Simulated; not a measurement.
# InGa3N4: the band gap up the ladder of functionals

An exercise on one series of results from a longer session: the logs are not shown, and one member is left open.

The runs shown are made with an electronic-structure code. PAW datasets, plane waves. Note: simulated data, non-magnetic, for a generated structure that need not be the stable one.

**The system as given**

The cell was relaxed beforehand with r2SCAN.

It is trigonal, P3m1 (No. 156); a = 3.267 Å, c = 10.718 Å in the conventional setting, 12.38 Å³ an atom. Near Ga stand 4 N at 1.95–1.98 Å; near Ga stand 4 N at 1.92–1.98 Å; near In stand 4 N at 2.08–2.18 Å; near N stand 4 Ga at 1.95–1.98 Å.

Coordinates:

```xyz
8
Lattice="3.2669 0.0000 0.0000 -1.6335 2.8292 0.0000 0.0000 0.0000 10.7184" Properties=species:S:1:pos:R:3 pbc="T T T"
Ga    0.0000    1.8862    0.1207
Ga    0.0000    1.8862    5.2466
Ga    1.6335    0.9431    2.6851
In    1.6335    0.9431    8.0473
N     0.0000    1.8862    2.0687
N     0.0000    1.8862    7.1693
N     1.6335    0.9431    4.6325
N     1.6335    0.9431   10.2239
```

Set-up of the first run:

input.yaml

```yaml
crystal:
  lattice:
    - [3.2669161236, 0.0, 0.0]
    - [-1.6334580618, 2.8292323551, 0.0]
    - [0.0, 0.0, 10.7184364994]
  atoms:
    - { symbol: Ga, position: [0.3333333333, 0.6666666667, 0.0112621256] }
    - { symbol: Ga, position: [0.3333333333, 0.6666666667, 0.4894885482] }
    - { symbol: Ga, position: [0.6666666667, 0.3333333333, 0.2505141976] }
    - { symbol: In, position: [0.6666666667, 0.3333333333, 0.75079444] }
    - { symbol: "N", position: [0.3333333333, 0.6666666667, 0.1929995723] }
    - { symbol: "N", position: [0.3333333333, 0.6666666667, 0.6688797817] }
    - { symbol: "N", position: [0.6666666667, 0.3333333333, 0.4321958771] }
    - { symbol: "N", position: [0.6666666667, 0.3333333333, 0.9538654575] }
kpoints:
  mp_grid: { grid: [12, 12, 4] }
  band_path:
    path:
      - [[0.0, 0.0, 0.0], [0.5, 1.69338887143e-17, 1.652104760495e-33], [0.3333333333333, 0.3333333333333, 3.305846231727e-34], [0.0, 0.0, 0.0], [-1.398012938916e-50, 1.133161455754e-50, 0.5], [0.5, 1.69338887143e-17, 0.5], [0.3333333333333, 0.3333333333333, 0.5], [-1.398012938916e-50, 1.133161455754e-50, 0.5]]
      - [[0.5, 1.69338887143e-17, 0.5], [0.5, 1.69338887143e-17, 1.652104760495e-33]]
      - [[0.3333333333333, 0.3333333333333, 0.5], [0.3333333333333, 0.3333333333333, 3.305846231727e-34]]
    npoints: 10
hamiltonian:
  xc: pbe
scf:
  occupations: { method: fermi_dirac, width: 0.02 }
  n_extra_bands: 6
output:
  forces: true
  stress: true
  eigenvalues: true
```

Command:

```sh
dft run input.yaml --threads 4 --pin off --max-ram 6451MiB --backend cpu --events-out ev --progress --plain --runs-dir out
```

Among the steps run: PBE bands along the symmetry lines; r2SCAN; Single point with HSE06; PBE+SOC at the same geometry; PBE0 at the same geometry.

One of the session's tables, all rows but one given; the rest of the session is left out.

| level | gap (eV) |
| --- | --- |
| PBE | 0.74 |
| r2SCAN | 1.07 |
| HSE06 | ? |
| PBE+SOC | 0.73 |
| PBE0 | 2.54 |

Q: Estimate the row for HSE06 from the others.

**Answer.** gap (eV): 1.86. In the column «gap (eV)» it lies between r2SCAN (1.07) and PBE0 (2.54).

Meshes: PBE 12×12×4, r2SCAN 12×12×4, HSE06 6×6×2, PBE+SOC 12×12×4, PBE0 6×6×2

Against HSE06, PBE is short by 1.12 eV, at 40 % of it, and r2SCAN 58 %. PBE0 lies 0.68 eV above HSE06, which differs from it by screening the long-range exchange.

Caveats from the session: Warnings in the runs' records: stress scf threshold loose, stress exchange threshold loose.

Time and hardware: 5 timed runs behind this (inputs of 8 atoms) took 12 to 85 s of wall time each (median 82 s), on 4 threads of Arm Neoverse V2. Among them: PBE band structure, 12 s; r2SCAN single point, 20 s; HSE06 single point, 84 s; PBE0 single point, 85 s. Each time covers all that its run computed. The hosts were shared, so the times are rough. The program was a development build.
